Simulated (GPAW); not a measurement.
NbW in GPAW: the effect of functional

Crystal: NbW.

```
CELL_PARAMETERS angstrom
0.00000 2.67328 2.67328
2.67328 0.00000 2.67328
2.67328 2.67328 0.00000
ATOMIC_POSITIONS crystal
Nb 0.00000 0.00000 0.00000
W 0.50000 0.50000 0.50000
```

The cell was built by a generator and needn't be a form met in nature.

Alike in all runs:

- Program: GPAW 26.7.0
- Task: relaxation of cell and atoms
- Cutoff: 600 eV
- Basis: pw
- k mesh: 6 × 6 × 6
- Occupations: fermi-dirac, width 0.05 eV
- Spin: no spin polarisation

Each run relaxes the cell or the atoms first.

```tsv
functional	potentials or basis	relaxed volume (Å³/atom)
LDA	the program's PAW data sets (release 1.2.1) made for this functional	18.03
PBE	GPAW PAW data sets (gpaw-data 1.2.1)	19.17
SCAN	GPAW PAW data sets (gpaw-data 1.2.1)	18.70
r2SCAN	GPAW PAW data sets (gpaw-data 1.2.1)	19.10
TPSS	GPAW PAW data sets (gpaw-data 1.2.1)	18.79
PBEsol	PAW data sets generated in the run's folder for this functional	18.46
revPBE	the program's PAW data sets (release 1.2.1) made for this functional	?
PW91	PAW data sets generated in the run's folder for this functional	19.16
BLYP	PAW data sets generated in the run's folder for this functional	19.99
```

Question: What does the run with functional revPBE give?

Answer: Relaxed volume 19.43 Å³/atom.

Caveats: the real-space grid changes only in steps as the cell moves; the PAW data sets were made with another functional, which shifts forces and pressure a little (some runs); the relaxation stopped at its first step, so nothing moved (some runs).

Cost: 9 timed runs behind this (inputs of 2 atoms) took 35 s to 2.8 min of wall time each (median 40 s), on one thread of Arm Neoverse V2. For example: PBE cell relaxation, 35 s; BLYP cell relaxation, 38 s; PW91 cell relaxation, 39 s; LDA cell relaxation, 41 s; r2SCAN cell relaxation, 47 s; TPSS cell relaxation, 2.8 min. This isn't a like-for-like benchmark. The hosts were shared with other jobs.
